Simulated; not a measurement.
The cell below belongs to a search over invented structures; it isn't taken from experiment.

Input and command of a plane-wave DFT calculation:

```yaml
crystal:
  lattice:
    - [3.50915169, 0.0, 0.0]
    - [-1.75457584, 3.03901451, 0.0]
    - [0.0, 0.0, 4.89064401]
  atoms:
    - { symbol: Ge, position: [0.33333333, 0.66666667, 0.5] }
    - { symbol: As, position: [0.66666667, 0.33333333, 0.5] }
basis:
  ecutwfc: 420
kpoints:
  mp_grid: { grid: [6, 6, 4] }
hamiltonian:
  xc: pbe
scf:
  occupations: { method: gaussian, width: 0.1 }
  lower_state_search: "off"
output:
  forces: true
  stress: true
  eigenvalues: true
relax:
  adjacent_minimum: "off"
  f_tol: 0.04
  max_steps: 70
  cell: { stress_tol: 0.4 }
```

```bash
dft run input.yaml --threads 1 --pin off --max-ram 2560MiB --backend cpu --events-out ev --progress --plain --runs-dir out
```

Processor: Intel(R) Xeon(R) Processor @ 2.50GHz (Skylake/Cascade Lake), 1 thread, on a host shared with other jobs.

How long does it run, and how much memory does it take?

About 62 s, peak memory 0.39 GiB. It solves 19 bands at 21 k points (after reduction by symmetry) with about 1487 plane waves (on the last cell), in 77 SCF iterations over 11 ionic steps.
